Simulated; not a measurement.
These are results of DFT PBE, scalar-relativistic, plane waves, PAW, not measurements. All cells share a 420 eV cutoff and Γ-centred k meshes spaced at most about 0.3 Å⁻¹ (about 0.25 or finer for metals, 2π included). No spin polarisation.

Each guess is relaxed in cell and atoms at zero pressure, on a coarse mesh first where it starts far from rest and then on a converged one. The steps can't lower the symmetry of the start, but it can rise. Energies are static (0 K, no zero-point motion).

Two unrelaxed guesses for Sc2Si2Se:

A.

```
Sc Si Se
1.0
     4.20487    0.00000    0.00000
    -2.10244    3.64153    0.00000
     0.00000    0.00000    6.43756
Sc Si Se
2 2 1
Direct
  0.33333 0.66667 0.68129
  0.33333 0.66667 0.31871
  0.00000 0.00000 0.14759
  0.00000 0.00000 0.85241
  0.66667 0.33333 0.00000
```

B.

```
Sc Si Se
1.0
    -2.59277    2.59277    3.41535
     2.59277   -2.59277    3.41535
     2.59277    2.59277   -3.41535
Sc Si Se
2 2 1
Direct
  0.19079 0.19079 0.00000
  0.80921 0.80921 0.00000
  0.75000 0.25000 0.50000
  0.25000 0.75000 0.50000
  0.50000 0.50000 0.00000
```

Task: Which guess leads to the lower structure, and by how much?

Result: A ends lower, by 0.58 eV/atom. A: P-6m2 at 19.7 Å³/atom → P-6m2 at 20.3 Å³/atom; B: I4/mmm at 18.4 Å³/atom → I4/mmm at 32.4 Å³/atom. Counting Se or Si atoms around Sc (for each partner element, those within 1.25 times its shortest distance or 1.15 times the sum of covalent radii, where it is the nearest in units of that sum or under 1.3), the end of A has Sc 6 and the end of B has Sc 5. The end of A holds Si–Si pairs (shortest 2.34 Å); in the end of B the shortest Si–Si distance is 3.78 Å. End of A. Conventional cell: a = 3.459 Å, c = 9.781 Å. Sc has 3 Se at 2.68 Å and 3 Si at 2.78 Å; around Si lie 1 Si at 2.34 Å and 3 Sc at 2.78 Å; around Se lie 6 Sc at 2.68 Å. End of B. Conventional cell: a = 5.347 Å, c = 11.332 Å. Sc has 1 Se at 2.50 Å and 4 Si at 2.69 Å; Si is surrounded by 4 Sc at 2.69 Å; Se is surrounded by 2 Sc at 2.50 Å.

Ends held by symmetry can be saddle points. Neither end is the lowest form computed: that has space group P-3m1 (No. 164) and lies 0.41 eV/atom below the better end. Some structure types and database cells were kept out of the candidates from the start, so a known form may be missing.
